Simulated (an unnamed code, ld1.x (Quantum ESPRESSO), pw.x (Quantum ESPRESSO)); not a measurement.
# Equation-of-state test of one TM potential (Cr (Z = 24))

| Property | Result |
| --- | --- |
| Element | chromium (Cr) |
| Generator | ld1.x (Quantum ESPRESSO) 7.5 |
| Type | norm-conserving Troullier–Martins (Kleinman–Bylander form) |
| Functional | PBE |
| Relativity | scalar-relativistic |
| Frozen core | [Ar] |
| Valence charge | 6 |
| Reference configuration | 3d3 4s0 4p0 (charge +3) |
| Partial waves | 4p (bound, empty): rc 2.45 bohr; 3d (bound): rc 1.65 bohr; 4s (bound, empty): rc 2.25 bohr |
| Local potential | the s channel |
| Core correction | none |

Atomic tests: cutoffs needed: 90 Ry and 100 Ry (the cutoffs (Ry, on a coarse ladder) from which the occupation-weighted sum of valence levels, in a spherical-Bessel basis at the reference potential, stays within 10 and 1 mRy of its value at 400 Ry); ghost test: no extra level below or beside the all-electron valence levels (p, d, s, f tested) (spherical-Bessel basis up to 400 Ry, 20 bohr box); largest excitation error: -896 meV (all-electron minus pseudo) for 3d5 4s0 4p0, out of 7 test configurations.

Crystal test: fcc Cr in pw.x 7.5, no spin, 15³ k-points, Fermi–Dirac smearing 0.01 Ry, cutoffs 120/480 Ry. The reference is all-electron LAPW (unnamed code) with the same functional, mesh and smearing; V0 and B0 come from Birch–Murnaghan fits to the pressures at five volumes. Errors are pseudo minus all-electron; Δ is the rms difference of the E(V) curves that follow from these fits, minima aligned, over ±6 % about the mean V0. Mesh and smearing are coarse, so the numbers serve the comparison and aren't converged zero-temperature values; the lattice is a test structure that the element need not adopt. Spin polarisation and strong correlation are left out, which matters for this element.

| V (Å³/atom) | P all-electron (GPa) | P pseudo (GPa) |
| --- | --- | --- |
| 11.350 | 12.72 | -18.96 |
| 11.648 | 5.67 | -24.73 |
| 11.947 | -0.53 | -29.67 |
| 12.246 | -5.97 | -33.86 |
| 12.544 | -10.76 | -37.41 |

All-electron: a0 = 3.626 Å (V0 = 11.92 Å³/atom), B0 = 234.3 GPa.

Pseudopotential: mean pressure error (GPa): -29.15. The pressure does not cross zero within the volumes sampled, so no fit is given. This is a poor potential for the solid.

**Question.** At the middle volume, how do free energy and pressure move when the wave cutoff is lowered (ecutrho kept at four times it)?

**Answer.**

```tsv
cutoff (Ry)	shift of F (meV/atom)	shift of P (GPa)
54	+5647.6	-319.39
72	+486.8	-48.56
96	+3.8	-0.63
```

The run at the middle volume (120 k-points, 13 iterations) took about 32 s on one core of a shared host (Neoverse-V2, 96 threads, 742 GiB, load 36).
